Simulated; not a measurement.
All numbers below come from an electronic-structure code, DFT PBE, scalar-relativistic, plane waves, PAW. Cutoff 420 eV, Γ-centred 6×6×6 mesh (6-atom cell), Gaussian smearing of 0.02 eV, no spin polarisation.

Energies over the elements count from the elements' standard structures at the same level (O₂ as a molecule), with no fitted energy shifts.

Problem. Suggest a trial structure for a trigonal semiconductor with formula Li₂HfO₃, with a gap near 1.9 eV, a formation energy near −2.51 eV/atom and a density near 5.49 g/cm³, in a cell of 6 atoms.

Solution. Li₂HfO₃, space group R-3m (No. 166). Li is surrounded by 3 O at 2.02 Å, 1 Hf at 2.54 Å, 1 Li at 2.93 Å, 6 O at 3.16 Å, 3 Hf at 3.24 Å and 3 Li at 3.25 Å; around Hf lie 6 O at 2.10 Å, 2 Li at 2.54 Å and 6 Li at 3.24 Å; O is surrounded by 2 Li at 2.02 Å and 2 Hf at 2.10 Å.

```
CELL_PARAMETERS angstrom
2.80163 1.61752 2.67166
-2.80163 1.61752 2.67166
0.00000 -3.23504 2.67166
ATOMIC_POSITIONS crystal
Li 0.68263 0.68263 0.68263
Li 0.31737 0.31737 0.31737
Hf 0.00000 0.00000 0.00000
O 0.00000 0.00000 0.50000
O 0.50000 0.00000 0.00000
O 0.00000 0.50000 0.00000
```

The volume per atom is 12.11 Å³, the density is 5.49 g/cm³ and the formation energy is −2.506 eV/atom. The gap on the 6×6×6 mesh of the 6-atom cell is 1.93 eV.

It was reached by relaxing an invented guess, and it needn't be the stable form of this composition. Other answers may fit too; this one was computed.

These runs have no spin–orbit coupling, which can matter for Hf. Kohn–Sham gaps at this level usually fall short of measured ones. Symmetry constrained the relaxation, so the result can be a saddle point.

Wall-clock times with 6 atoms in the input, where recorded: PBE single point, 2.8 s; PBE cell relaxation (2 runs), 6.6 s to 4.8 min each. They ran on one thread of Intel Xeon Platinum 8488C (Sapphire Rapids). Launch command: `dft run input.yaml --threads 1 --pin off --max-ram 2560MiB --backend cpu --events-out ev --progress --plain --runs-dir out`. This isn't a like-for-like benchmark. The hosts were shared, so the times are rough. The program was a development build.
